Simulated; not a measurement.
AlP (wurtzite), relaxed with r2SCAN: 4 runs in a plane-wave code, each a calculation of independent-particle optics. The symmetry is P6_3mc (No. 186, hexagonal); a = 3.867 Å, c = 6.352 Å in the conventional setting, 20.56 Å³ an atom. Al has 4 P at 2.37–2.38 Å; P has 4 Al at 2.37–2.38 Å. Values at 0 K without nuclear motion; spin polarisation is off, and the phase may be a hypothetical one.

```
CELL_PARAMETERS angstrom
3.86657 0.00000 0.00000
-1.93328 3.34855 0.00000
0.00000 0.00000 6.35211
ATOMIC_POSITIONS crystal
Al 0.33333 0.66667 0.00016
Al 0.66667 0.33333 0.50016
P 0.33333 0.66667 0.37484
P 0.66667 0.33333 0.87484
```

On meshes this coarse, single peaks can be features of the mesh. No local fields, no excitons; the zone sum runs over the cells of the mesh, and ε∞ includes the bands left out of the spectrum. Up to four peaks are listed, those above 15 % of the tallest and inside the complete range; the four can differ from row to row. Rows marked drawn have settings drawn at random (some not listed).

```json
{"functional": "PBE", "k mesh": "6×6×4", "broadening (eV)": "0.1", "scissors (eV)": "0.00", "range (eV)": "0–14", "settings": "chosen", "direct gap on the mesh before scissors (eV)": "2.41", "ε∞ xx": "8.69", "ε∞ yy": "8.69", "ε∞ zz": "9.04", "complete up to (eV)": "14.0", "tallest peaks of mean ε₂ (eV)": "4.25 4.90"}
{"functional": "r2SCAN", "k mesh": "6×6×4", "broadening (eV)": "0.1", "scissors (eV)": "0.00", "range (eV)": "0–14", "settings": "chosen", "direct gap on the mesh before scissors (eV)": "2.91", "ε∞ xx": "7.62", "ε∞ yy": "7.62", "ε∞ zz": "7.90", "complete up to (eV)": "14.0", "tallest peaks of mean ε₂ (eV)": "4.75 5.40 7.50"}
{"functional": "PBE", "k mesh": "6×6×4", "broadening (eV)": "0.1", "scissors (eV)": "0.82 (to HSE06)", "range (eV)": "0–14", "settings": "chosen", "direct gap on the mesh before scissors (eV)": "2.41", "ε∞ xx": "7.60", "ε∞ yy": "7.60", "ε∞ zz": "7.88", "complete up to (eV)": "14.0", "tallest peaks of mean ε₂ (eV)": "5.10 5.75"}
{"functional": "PBE", "k mesh": "6×6×4", "broadening (eV)": "0.4", "scissors (eV)": "0.30", "range (eV)": "0.5–20", "settings": "drawn", "direct gap on the mesh before scissors (eV)": "2.41", "ε∞ xx": "8.27", "ε∞ yy": "8.27", "ε∞ zz": "8.59", "complete up to (eV)": "20.0", "tallest peaks of mean ε₂ (eV)": "4.70"}
```

The fundamental gap is indirect (1.95 eV with PBE on 6×6×4); the table holds the direct one.

Timing: 4 timed runs behind this (inputs of 4 atoms) needed 10 to 16 s of wall time each, on 4 threads of Arm Neoverse V2. Launch command: `dft run input.yaml --threads 4 --pin off --max-ram 3686MiB --backend cpu --events-out ev --progress --plain --runs-dir out`. The hosts were shared, and the program was a development build.
